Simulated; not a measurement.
# Al: a free sheet

What shape and bands does Al as a square sheet take? Methods of the runs shown: LAPW, norm-conserving and crystal datasets. Companion runs by PAW are cited. Its runs: the reference run (LAPW, norm-conserving and crystal datasets); cell and atoms relaxed in the plane (LAPW); field of 0.1 V/Å along the normal (LAPW); plane scaled by 0.97 (LAPW).

Method: DFT PBE, with the methods named in each step.

1 further run of the same task is left out (it didn't finish).

## 1. The starting structure

The structure is tetragonal, space group P4/mmm (No. 123). Conventional cell: a = 2.649 Å, b = 2.649 Å, c = 16.000 Å, α = 90.00°, β = 90.00°, γ = 90.00°. Al (site symmetry 4/mmm) has 4 Al at 2.65 Å as nearest neighbours.

As a file:

```cif
data_structure
_symmetry_space_group_name_H-M 'P 1'
_symmetry_Int_Tables_number 1
_cell_length_a 2.6488
_cell_length_b 2.6488
_cell_length_c 16.0000
_cell_angle_alpha 90.000
_cell_angle_beta 90.000
_cell_angle_gamma 90.000
_cell_volume 112.26
loop_
_atom_site_label
_atom_site_type_symbol
_atom_site_fract_x
_atom_site_fract_y
_atom_site_fract_z
_atom_site_occupancy
Al1 Al 0.00000 0.00000 0.50000 1
```

The geometry comes from a relaxation by PAW.

## 2. The relaxed sheet, LAPW

File input.yaml:

```yaml
crystal:
  lattice:
    - [2.6488146803, 0.0, 0.0]
    - [0.0, 2.6488146803, 0.0]
    - [0.0, 0.0, 16.0]
  atoms:
    - { symbol: Al, position: [0.0, 0.0, 0.5] }
kpoints:
  mp_grid: { grid: [15, 15, 1] }
  band_path:
    path:
      - [0.0, 0.0, 0.0]
      - [0.0, 0.5, 0.0]
      - [0.5, 0.5, 0.0]
      - [0.0, 0.0, 0.0]
      - [0.0, 0.0, 0.5]
      - [0.0, 0.5, 0.5]
      - [0.5, 0.5, 0.5]
      - [0.0, 0.0, 0.5]
      - [0.0, 0.5, 0.0]
    npoints: 14
scf:
  occupations: { method: fermi_dirac, width: 0.03 }
hamiltonian:
  xc: pbe
  pseudopotentials: { kind: all_electron, lapw: { basis_error: 0.001 } }
output:
  forces: true
  stress: true
  eigenvalues: true
  populations: true
  dos: { projected: true, de: 0.2, e_range: [-14, 8] }
efield:
  axis: 3
  amplitude: 0
  dipole_correction: true
```

Command:

```sh
$ dft run input.yaml --threads 2 --pin off --max-ram 4096MiB --backend cpu --events-out ev --progress --plain --runs-dir out
```

Output:

```text
Al: projections on atomic orbitals take those of the free atom 1s2 2s2 2p6 3s2 3p1, of charge +0.00 (hamiltonian.pseudopotentials.projection_atoms)
LAPW: plane waves up to 6.621 Å⁻¹, error target 1.0e-3 eV per atom; small_component_spin mean_spin; Al in spheres of 1.324 Å, 11 of its electrons in bands, Dirac shells []
Engine: dft
Pseudopotentials: kind: all_electron
Pseudopotential: Al, LAPW, valence charge 11, Koelling and Harmon's equation, gaussian nucleus
Functional definition: PBE
  parameter kappa = 0.804
  parameter beta = 0.06672455060314922
  exchange = pbe_x(kappa = kappa, mu = beta*pi^2/3)
  correlation = pbe_c(beta = beta)
Crystal: 1 atoms, lattice volume = 112.260 Å³
Basis set: ecut = 167.02490524866127 eV, 533 PW (Γ), exchange–correlation at level 2
Bands: 10, of which v1, the nominal top of the filled ones, is band 6 counted from 1 (5 counted from 0)
Symmetry: 8 space group operations
k-points: 36 of 225
Non-local potential: Al, projectors of the file, none
Initial density: superposition of atomic densities (neutral atoms: chi_scale 0, normalization atom)
Initial wavefunctions: plane waves of lowest kinetic energy (no species holds an atomic orbital)
Functional: x = pbe(κ = 0.804, μ = 0.2195149727645171), c = pbe(β = 0.06672455060314922)
iter 1 solved again at ethr=3.42e-3 eV; its pass at ethr=1.00e-1 eV (dr2=3.76e-1 eV) is discarded
SCF iter   1: F=—  HF=-6606.685909 eV  |F-HF|=—  |Δ(HF+E_count)|=         —  Δρ=1.11e-2  dr2=3.79e-1  ethr=3.42e-3  p=-0.000 e·Å  D=-1.63e-15 V/Å  ΔV_dip=0.00 eV  dr2_dipole=4.58e-30  V_vac-E_F(+/−)=5.78/5.78 eV  ⟨swp⟩=3.2  Hψ=2499  notcnv=0
efield: sawtooth ramp at fractional position 0.9500 (placed from the atoms, in the widest stretch of the axis that holds none; the zero of the levels goes with the place), width 0.1000; the density the first Hamiltonian is built on has a dipole p = 0.000 e·Å; the dipole correction subtracts the counter field D = 2.62e-14 V/Å, which shifts the + side's vacuum level by -0.00 eV against the − side's; the planar-averaged density in the ramp window peaks in size at 5.4e-6 e/Å³
preconditioner: auto → LDOS  [insulator: Δε(μ)=0.253 eV  Ē_g=8.938 eV  σ=0.030 eV  W_gap=0.96  n_scr=8 (ndim 8)  ℏωp=6.1 eV  f_vac=0.680  D(μ)=0.16/eV (n_scr^D=2)  ε∞_Penn≈1.5  β→1.0]
iter 2 solved again at ethr=5.11e-5 eV; its pass at ethr=3.42e-3 eV (dr2=5.62e-3 eV) is discarded
SCF iter   2: F=—  HF=-6606.545996 eV  |F-HF|=—  |Δ(HF+E_count)|=   1.40e-1  Δρ=2.73e-3  dr2=5.63e-3  ethr=5.11e-5  p=0.000 e·Å  D=2.11e-14 V/Å  ΔV_dip=-0.00 eV  dr2_dipole=1.33e-27  V_vac-E_F(+/−)=4.40/4.40 eV  ⟨swp⟩=2.5  Hψ=2071  notcnv=0  defer=5
SCF iter   3: F=—  HF=-6606.552718 eV  |F-HF|=—  |Δ(HF+E_count)|=         —  Δρ=4.48e-4  dr2=8.03e-4  ethr=5.11e-5  p=0.000 e·Å  D=1.02e-11 V/Å  ΔV_dip=-0.00 eV  dr2_dipole=7.08e-22  V_vac-E_F(+/−)=4.49/4.49 eV  ⟨swp⟩=3.1  Hψ=1134  notcnv=0
the basis was enlarged: its passes take 474.2 KiB over the memory plan, 2 of 2 planned eigensolver slots
SCF iter   4: F=—  HF=-6606.552762 eV  |F-HF|=—  |Δ(HF+E_count)|=   4.49e-5  Δρ=1.11e-4  dr2=2.91e-5  ethr=7.30e-6  p=0.000 e·Å  D=2.13e-8 V/Å  ΔV_dip=-0.00 eV  dr2_dipole=3.05e-15  V_vac-E_F(+/−)=4.41/4.41 eV  ⟨swp⟩=3.0  Hψ=1075  notcnv=0
SCF iter   5: F=—  HF=-6606.552760 eV  |F-HF|=—  |Δ(HF+E_count)|=   2.33e-6  Δρ=5.43e-5  dr2=3.29e-6  ethr=2.65e-7  p=0.000 e·Å  D=1.24e-8 V/Å  ΔV_dip=-0.00 eV  dr2_dipole=3.28e-16  V_vac-E_F(+/−)=4.40/4.40 eV  ⟨swp⟩=3.0  Hψ=950  notcnv=0
SCF iter   6: F=—  HF=-6606.552762 eV  |F-HF|=—  |Δ(HF+E_count)|=   2.05e-6  Δρ=1.17e-5  dr2=5.38e-7  ethr=2.99e-8  p=0.000 e·Å  D=8.25e-9 V/Å  ΔV_dip=-0.00 eV  dr2_dipole=1.75e-16  V_vac-E_F(+/−)=4.40/4.40 eV  ⟨swp⟩=2.4  Hψ=917  notcnv=0
SCF iter   7: F=-6606.552762 eV  HF=-6606.552762 eV  |F-HF|=1.22e-8  |Δ(HF+E_count)|=   1.89e-7  Δρ=2.06e-6  dr2=1.71e-8  ethr=4.89e-9  p=0.000 e·Å  D=4.49e-9 V/Å  ΔV_dip=-0.00 eV  dr2_dipole=4.43e-17  V_vac-E_F(+/−)=4.39/4.39 eV  ⟨swp⟩=3.0  Hψ=948  notcnv=0
SCF 1 converged in 7 iterations: F = -6606.552762 eV  dr2 = 1.71e-8
the search or the solves at the SCF's close seem to have found levels that the self-consistency loop had missed (the run counts 1). By its estimate they hold under 1e-12 electrons; where the run keeps them, the occupations were computed again with them
NSCF: frozen V_eff on 113 k-points
efield: sawtooth ramp at fractional position 0.9500 (kept from the solve that this one continues, or follows in the run), width 0.1000; the density the first Hamiltonian is built on has a dipole p = 0.000 e·Å; the dipole correction subtracts the counter field D = 4.49e-9 V/Å, which shifts the + side's vacuum level by -0.00 eV against the − side's; the planar-averaged density in the ramp window peaks in size at 5.3e-7 e/Å³
SCF converged after 7 iterations
Free energy (F): -6606.552762 eV
Harris-Foulkes:  -6606.552762 eV  (|F-HF|=1.22e-8)
Internal energy: -6606.549445 eV  (E = F + TS)
E sigma→0 (E₀):  -6606.551104 eV
Entropy (-TS):   -0.003317 eV (-3.317 meV/atom)
Fermi energy:    -2.232560 eV
Dipole field:    D = 0.000000 V/Å  (p = 0.000000 e·Å, saw-weighted, corrected)
Work function:   Φ+ = 4.3943 eV   Φ− = 4.3943 eV
Levels:          The Fermi level and band energies are counted from a zero that moves with the ramp; work functions are not
--- Per-component energies (eV) ---
  E_band       = -629.790456
  E_kinetic    = 6620.340311
  E_xc         = -505.157395
  E_efield     = 0.000000  (sawtooth field / dipole correction)
  E_electrostatic = -12721.732361  (all electrons and nuclei)
  E_smearing   = -0.003317  (= −TS)
  E_closure    = 0.000000  (closes the sum)
  E_atoms      = -6603.782923  (free atoms, spherical and without spin; not in F)
  Σ components = -6606.552762   (vs F -6606.552762, Δ=0.00e0)
  Basis errors (estimates in eV, not in F): energy 5.0e-4 per atom: plane waves 4.6e-4 (2.8e-4 summed), levels above the bands 4.7e-100, relativity 5.1e-9, radial functions 4.1e-5, core shells 1.3e-12; eigenvalues (radial functions only) 7.8e-7; not estimated: angular momenta, meshes, grids; target (lapw.basis_error) 1.0e-3; muffin-tin radii Al 1.324 Å
--- Forces (eV/Å), atoms counted from 1 ---
  atom   1  Al     0.00000000     0.00000000     0.00000000
  max |Σ_I F_I| component: 4.24e-10 eV/Å
--- Stress (GPa, compression-positive) ---
       -0.013150       0.000000      -0.000000
        0.000000      -0.013150       0.000000
       -0.000000       0.000000       0.001016
  P = ⅓ Tr σ = -0.0084 GPa (-0.084 kbar)
--- Band table (eV; the first three rows and the last of 36) ---
  k-point 0: bands = ["-105.5406", "-67.0523", "-66.9673", "-66.9673", "-10.1414", "-3.7700", "0.8112", "2.0755", "2.4024", "4.5461"]
  k-point 1: bands = ["-105.5404", "-67.0522", "-66.9685", "-66.9672", "-10.0482", "-3.6807", "0.9040", "2.1698", "2.4962", "4.6305"]
  k-point 2: bands = ["-105.5401", "-67.0519", "-66.9720", "-66.9669", "-9.7690", "-3.4131", "1.1790", "2.4527", "2.7732", "4.3064"]
  k-point 35: bands = ["-105.5350", "-67.0475", "-66.9931", "-66.9931", "-1.6499", "-1.0697", "1.2929", "1.8910", "4.3177", "6.2843"]
--- Löwdin populations: 1 site ---
  site symbol       q [e]
     0     Al     12.9504
  spilling = 0.003812 (of n_electrons = 13.000000)
```

It took 4.8 s on 2 threads of Intel Xeon Platinum 8259CL at 2.50GHz (Skylake/Cascade Lake), shared host; peak memory 0.32 GiB.

Read from it: no gap; work function 4.39 eV.

Levels at the path's labelled points, in eV from the Fermi level:

```
point  band 3  band 4  band 5  band 6  band 7  band 8  band 9
    Γ  -64.73  -64.73   -7.91   -1.54    3.04    4.31    4.63
    X  -64.76  -64.73   -2.88   -2.71    2.79    4.41    8.16
    M  -64.76  -64.76    1.12    1.12    3.41    3.59    7.00
    Γ  -64.73  -64.73   -7.91   -1.54    3.04    4.31    4.63
    Z  -64.73  -64.73   -7.91   -1.54    3.06    4.07    5.42
    R  -64.76  -64.73   -2.88   -2.71    2.79    4.41    8.17
    A  -64.76  -64.76    1.12    1.12    3.41    3.59    7.00
    Z  -64.73  -64.73   -7.91   -1.54    3.06    4.07    5.42
    X  -64.76  -64.73   -2.88   -2.71    2.79    4.41    8.16
```

States per cell in windows of 1 eV (zero at the Fermi level; grid of 0.20 eV, so sharp peaks spill over the borders):

```
from  to  total  Al 3p  Al 3s
  -9  -8   0.00   0.00   0.00
  -8  -7   0.23   0.05   0.18
  -7  -6   0.30   0.12   0.17
  -6  -5   0.31   0.15   0.15
  -5  -4   0.31   0.17   0.14
  -4  -3   0.36   0.20   0.16
  -3  -2   0.23   0.14   0.08
  -2  -1   0.49   0.35   0.12
  -1   0   0.66   0.54   0.10
   0   1   0.70   0.61   0.07
   1   2   0.67   0.55   0.09
   2   3   0.64   0.54   0.05
   3   4   0.79   0.37   0.06
   4   5   1.06   0.32   0.12
```

## 3. Cell and atoms relaxed in the plane, LAPW

File input.yaml:

```yaml
crystal:
  lattice:
    - [2.6488146803, 0.0, 0.0]
    - [0.0, 2.6488146803, 0.0]
    - [0.0, 0.0, 23.8]
  atoms:
    - { symbol: Al, position: [0.0, 0.0, 0.462184874] }
  periodic: [true, true, false]
kpoints:
  mp_grid: { grid: [15, 15, 1] }
scf:
  occupations: { method: fermi_dirac, width: 0.03 }
hamiltonian:
  xc: pbe
  pseudopotentials: { kind: all_electron, lapw: { basis_error: 0.001 } }
output:
  forces: true
  stress: true
relax:
  f_tol: 0.01
  max_steps: 12
  cell: {}
```

Command:

```sh
$ dft run input.yaml --threads 2 --pin off --max-ram 4096MiB --backend cpu --events-out ev --progress --plain --runs-dir out
```

Output, shortened:

```text
[...]
LAPW: plane waves up to 6.936 Å⁻¹, error target 1.0e-3 eV per atom; small_component_spin mean_spin; Al in spheres of 1.285 Å, 11 of its electrons in bands, Dirac shells []
[...]
[... 3 set-up lines as earlier in the session ...]
[...]
Crystal: 1 atoms, lattice volume = 166.986 Å³
Basis set: ecut = 183.28527551976998 eV, 901 PW (Γ), exchange–correlation at level 2
Bands: 10, of which v1, the nominal top of the filled ones, is band 6 counted from 1 (5 counted from 0)
Symmetry: 16 space group operations
Space group: P4/mmm (ITA 123), of the structure as read, at distance tolerance 5.5e-5 Å
k-points: 36 of 225
[...]
SCF iter   1: F=—  HF=-6606.685626 eV  |F-HF|=—  |Δ(HF+E_count)|=         —  Δρ=9.19e-3  dr2=3.79e-1  ethr=3.40e-3  ⟨swp⟩=3.8  Hψ=2530  notcnv=0
[...]
SCF converged after 2 iterations
Free energy (F): -6606.552721 eV
[...]
E sigma→0 (E₀):  -6606.551062 eV
Entropy (-TS):   -0.003317 eV (-3.317 meV/atom)
Fermi energy:    -4.393997 eV
[...]
--- Forces (eV/Å), atoms counted from 1 ---
  atom   1  Al    -0.00000000    -0.00000000     0.00000000
[...]
--- 2D stress c σ (N/m, compression-positive) ---
       -0.020484       0.000000       0.000000
        0.000000      -0.020484       0.000000
        0.000000       0.000000       0.000000
  P = ½ c Tr σ = -0.0205 N/m
--- Relaxed structure (1 steps of the walk, 1 accepted, 1 SCFs on fresh bases) ---
  F+E_penalty+E_count = -6606.55272083 eV   max|allowed force component| = 0.000e0 eV/Å   (the final SCF, on the basis selected at the relaxed cell)
  cell:  # Å, volume = 166.9860 Å³
    - [2.6488146803, 0.0, 0.0]
    - [0.0, 2.6488146803, 0.0]
    - [0.0, 0.0, 23.8]
  atoms:
    - { symbol: Al, position: [0.0, 0.0, 0.46218487399999997] }
```

Run time: 4.1 s. Hardware: 2 threads of Intel Xeon Platinum 8259CL at 2.50GHz (Skylake/Cascade Lake), shared host; peak memory 0.37 GiB.

Relaxation path:

```
step  energy from step 1 (eV/cell)  largest force component (eV/Å)  pressure (GPa)  volume (Å³)
   1                        0.0000                          0.0000             n/a       166.99
   2                        0.0000                          0.0000             n/a       166.99
```

Step 1 is the start. Step 2 repeats the geometry before on a plane-wave basis chosen anew for that cell, so the energy can jump there without any move; the table keeps such jumps.

| input's cell | before | after | change |
| --- | --- | --- | --- |
| a (Å) | 2.649 | 2.649 | +0.0 % |
| b (Å) | 2.649 | 2.649 | +0.0 % |
| c (Å) | 23.800 | 23.800 | +0.0 % |
| volume (Å³/atom) | 166.99 | 166.99 | +0.0 % |

(Continued in part 2 of 2.)
